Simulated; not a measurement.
input.yaml

```yaml
crystal:
  lattice:
    - [2.4303845234, 0.0, 0.0]
    - [-1.2151922617, 2.1047747382, 0.0]
    - [0.0, 0.0, 4.0466595547]
  atoms:
    - { symbol: C, position: [0.3333333333, 0.6666666667, 0.0627973083] }
    - { symbol: C, position: [0.6666666667, 0.3333333333, 0.5627973083] }
    - { symbol: C, position: [0.3333333333, 0.6666666667, 0.4372026917] }
    - { symbol: C, position: [0.6666666667, 0.3333333333, 0.9372026917] }
hamiltonian:
  xc: pbesol
  pseudopotentials:
    kind: paw
    paw:
      C: "pseudopotentials/C.paw"
basis:
  ecutwfc: 420
  fft_grid_basis: typed
kpoints:
  mp_grid: { grid: [13, 13, 7], shift: [0, 0, 0] }
magnetization:
  spin_polarized: false
scf:
  occupations: { method: fermi_dirac, width: 0.05 }
  lower_state_search: "off"
output:
  stress: true
```

and its output:

```
Warning: the record states the generating functional pbe (its physics header spells it `PBE`), which answers neither for hamiltonian.xc's functional nor for the pbesol family's — results may be inconsistent (PPs are generated against a specific XC)
Engine: dft, x86_64-unknown-linux-gnu
Pseudopotentials: kind: paw
Pseudopotential: C, paw, valence charge 4, recommended cutoff 420 eV (normal) 
Functional definition: PBEsol
  exchange = pbesol_x
  correlation = pbesol_c
Crystal: 4 atoms, lattice volume = 20.700 Å³
Basis set: ecut = 420 eV, 391 PW (Γ)
Bands: 12, of which v1, the nominal top of the filled ones, is band 8 counted from 1 (7 counted from 0)
Symmetry: 24 space group operations
Space group: P63/mmc (ITA 194), of the structure as read, at distance tolerance 2.7e-5 Å
k-points: 84 of 1183
Non-local potential: C, projectors of the file, l = 0: 2, l = 1: 2, l = 2: 1
PAW form: soft (Blöchl's): semilocal exchange-correlation on the pseudo side does not see the compensation charge
PAW frozen core: C, regenerated for the run's functional, and the local potential with it (the file was generated under x = pbe(κ = 0.804, μ = 0.2195149727645171), c = pbe(β = 0.06672455060314922))
PAW one-centre angular grid: C, 110 points (default); XC on 64 Gauss nodes
Initial density: superposition of atomic densities (neutral atoms: chi_scale 0, normalization atom), corrected by the library's trained network
Initial wavefunctions: pseudopotential atomic-orbital guess
Functional: x = pbesol(κ = 0.804, μ = 0.12345679012345678), c = pbesol(β = 0.046)
SCF iter   1: F=—  HF=-986.355544 eV  |F-HF|=—  |Δ(HF+E_count)|=         —  Δρ=1.26e-2  dr2=2.19e-2  ethr=1.77e-3  ⟨swp⟩=5.7  Hψ=6026  notcnv=0
SCF iter   2: F=—  HF=-986.347308 eV  |F-HF|=—  |Δ(HF+E_count)|=   8.24e-3  Δρ=4.59e-3  dr2=2.65e-3  ethr=1.37e-4  ⟨swp⟩=2.5  Hψ=2229  notcnv=0
SCF iter   3: F=—  HF=-986.346307 eV  |F-HF|=—  |Δ(HF+E_count)|=   1.00e-3  Δρ=4.32e-4  dr2=9.06e-6  ethr=1.66e-5  ⟨swp⟩=2.8  Hψ=1764  notcnv=0
SCF iter   4: F=—  HF=-986.346308 eV  |F-HF|=—  |Δ(HF+E_count)|=   7.86e-7  Δρ=3.63e-5  dr2=1.98e-7  ethr=5.66e-8  ⟨swp⟩=1.7  Hψ=1291  notcnv=0
iter 5 did not close the SCF: its close was put off for the readings that it lacked (scf_convergence_deferred on its scf_iter line)
SCF iter   5: F=-986.346308 eV  HF=-986.346308 eV  |F-HF|=1.30e-9  |Δ(HF+E_count)|=   7.70e-8  Δρ=7.13e-6  dr2=5.01e-9  ethr=1.24e-9  ⟨swp⟩=2.5  Hψ=1697  notcnv=0
SCF iter   6: F=-986.346308 eV  HF=-986.346308 eV  |F-HF|=1.51e-11  |Δ(HF+E_count)|=  6.86e-10  Δρ=5.90e-7  dr2=1.51e-11  ethr=3.13e-11  ⟨swp⟩=1.1  Hψ=3097  notcnv=0
SCF 1 converged in 6 iterations: F = -986.346308 eV  dr2 = 1.51e-11
SCF converged after 6 iterations
Free energy (F): -986.346308 eV
Harris-Foulkes:  -986.346308 eV  (|F-HF|=1.51e-11)
Internal energy: -986.346308 eV  (E = F + TS)
E sigma→0 (E₀):  -986.346308 eV
Fermi energy:    16.763967 eV
--- Per-component energies (eV) ---
  E_band       = 86.643293
  E_kinetic    = 381.118767
  E_local      = -232.030461  (includes V_loc(G=0)·N_el)
  E_nonlocal   = 109.426006
  E_hartree    = 51.065054
  E_xc         = -196.955331
  E_vxc        = -245.438215  (∫ρ·V_xc dr)
  E_paw        = -382.497667  (= ΣΔE_a)
  E_vpaw       = -28.562937  (= ΣTr[D̂ρ^β])
  E_aug_tail   = 0.000034  (compensation charges beyond the density's cutoff)
  E_ewald      = -716.557112
  E_core_change = 0.084402  (= ΣΔE_core)
  E_smearing   = -0.000000  (= −TS)
  E_closure    = -0.000000  (closes the sum)
  Σ components = -986.346308   (vs F -986.346308, Δ=0.00e0)
--- Stress (GPa, compression-positive) ---
       43.461326       0.000000       0.000000
        0.000000      43.461326       0.000000
        0.000000       0.000000      44.390099
  P = ⅓ Tr σ = 43.7709 GPa (437.709 kbar)
```

The PBEsol equation of state behind this (4 atoms in its input) needed 0.91 s on 2 threads of Intel Xeon Platinum 8488C (Sapphire Rapids). The host was shared with other jobs. The program was a development build.
